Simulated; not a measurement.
The calculation used DFT PBE, scalar-relativistic, plane waves, PAW. Settings: cutoff 420 eV, Γ-centred meshes spaced at most about 0.3 Å⁻¹, and about 0.25 Å⁻¹ or finer for metals (2π included), Gaussian smearing. No spin polarisation.

Each guess is relaxed in cell and atoms at zero pressure, on a coarse mesh first where it starts far from rest and then on a converged one. The steps can't lower the symmetry of the start, but it can rise. Energies are static (0 K, no zero-point motion).

Two unrelaxed guesses for Zr2Si2C:

Guess 1.

```xyz
5
Lattice="4.6174 0.0000 0.0000 -2.3087 3.9987 0.0000 0.0000 0.0000 5.1267" Properties=species:S:1:pos:R:3 pbc="T T T"
Zr    2.3087    1.3329    2.5634
Zr    0.0000    2.6658    2.5634
Si    0.0000    0.0000    3.6899
Si    0.0000    0.0000    1.4369
C     0.0000    0.0000    0.0000
```

Guess 2.

```xyz
5
Lattice="3.4808 0.0000 0.0000 -1.7404 3.0145 0.0000 0.0000 0.0000 8.2337" Properties=species:S:1:pos:R:3 pbc="T T T"
Zr    1.7404    1.0048    2.1539
Zr    1.7404    1.0048    6.0797
Si    0.0000    0.0000    0.8401
Si    0.0000    0.0000    7.3936
C     1.7404    1.0048    4.1168
```

Task: Where do they end, and which end is lower?

Result: Guess 2 ends lower, by 25 meV/atom. Guess 1: P6/mmm at 18.9 Å³/atom → P6/mmm at 22.8 Å³/atom; Guess 2: P-6m2 at 17.3 Å³/atom → P-6m2 at 25.3 Å³/atom. Counting C or Si atoms around Zr (for each partner element, those within 1.25 times its shortest distance or 1.15 times the sum of covalent radii, where it is the nearest in units of that sum or under 1.3; a plus sign parts groups by distance over the sum of covalent radii), the end of guess 1 has Zr 6 and the end of guess 2 has Zr 1+3. The end of guess 2 holds Si–Si pairs (shortest 2.24 Å); in the end of guess 1 the shortest Si–Si distance is 2.62 Å, near bonding range too. End of guess 1. Conventional cell: a = 4.632 Å, c = 6.132 Å. Zr has 3 Zr at 2.67 Å and 6 Si at 2.98 Å; Si is surrounded by 1 C at 1.76 Å, 1 Si at 2.62 Å and 6 Zr at 2.98 Å; around C lie 2 Si at 1.76 Å. End of guess 2. Conventional cell: a = 4.043 Å, c = 8.945 Å. Zr is surrounded by 1 C at 1.99 Å and 3 Si at 2.70 Å; Si has 1 Si at 2.24 Å and 3 Zr at 2.70 Å; around C lie 2 Zr at 1.99 Å.

Cells without such a test can be saddle points. Shaken at random and relaxed again, the end of guess 1 falls into a cell with space group P-1 (No. 2), 1.03 eV/atom lower, so it is a saddle point or a shallow minimum. Neither end is the lowest form computed: that has space group P-3m1 (No. 164) and lies 1.45 eV/atom below the better end. Even the lowest of the cells shown lies +0.77 eV/atom against the elements. For metals, differences of a few meV/atom aren't resolved. Some types were kept out of the candidates beforehand, so the set may lack a known form.
